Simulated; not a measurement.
## Nb started on a Pb site in rocksalt PbSe, 64 atoms, charge +3

All numbers come from an electronic-structure code (PAW, plane waves, no spin–orbit coupling) at the single k point (¼, ¼, ¼) without its symmetry partners. The atoms were relaxed with PBEsol in a fixed cell; other functionals are single points on those atoms unless said otherwise. The valence top and gap of the host come from the perfect supercell at Γ, which can miss a band edge that doesn't fold there, PBEsol gap 0.11 eV, HSE06 gap 0.71 eV. The charge correction uses an assumed dielectric constant of 210.

Cell: a = 12.200 Å, b = 12.200 Å, c = 12.200 Å, α = 90.00°, β = 90.00°, γ = 90.00°.

Nearest atoms after relaxation, from the placed atom (for vacancies from the middle of the vacant sites): Se at 2.63 Å, Se at 2.63 Å, Se at 2.64 Å, Se at 2.64 Å, Se at 2.65 Å, Se at 2.65 Å.

Chemical potentials μ are those of reference phases of the elements at zero temperature by the same functional (the usual solids, diamond for C, grey Sn, and the molecules H2, N2, O2, F2, Cl2, Br2 and S8).

| functional | E(defect) − E(host) − Σ nμ + q·E_VBM (eV) | monopole (eV) | alignment (eV) | formation energy at E_F = VBM (eV) | moment (μB) | wall time, shared host |
| --- | --- | --- | --- | --- | --- | --- |
| PBEsol | 0.41 | 0.07 | 0.13 | 0.61 | 0 (no spin) | 7.1 s on NVIDIA GB200 (relaxation) |

Task: Estimate the formation energy and moment that HSE06 gives on these atoms.

Result: -0.14 eV at E_F = VBM (-0.36 eV before the monopole term 0.07 eV and the alignment 0.15 eV), moment 0 (no spin).

Task: How does the monopole term follow by hand for this cubic cell?

Result: q²·α·e²/(4πε₀)/(2εL) with the Madelung constant α = 2.837 and e²/4πε₀ = 14.40 eV·Å: 9 × 2.837 × 14.40 / (2 × 210 × 12.200) = 0.07 eV.

HSE06 one-electron levels near the gap (the ten most localised at most), from the host's valence top, not corrected for the charge's images:

```tsv
level (eV)	spin	filling	atoms sharing it	element of the atom with most weight
0.68	both	0.00	3.7	Nb
0.73	both	0.00	3.1	Nb
0.73	both	0.00	3.1	Nb
```

All elements are taken at their own reference at once; growth conditions shift these energies, within the limits that competing phases set.

The runs had no spin; a d shell or close levels can favour a state with a moment.

One k point and a cell of this size can leave errors of several tenths of an eV in such numbers.
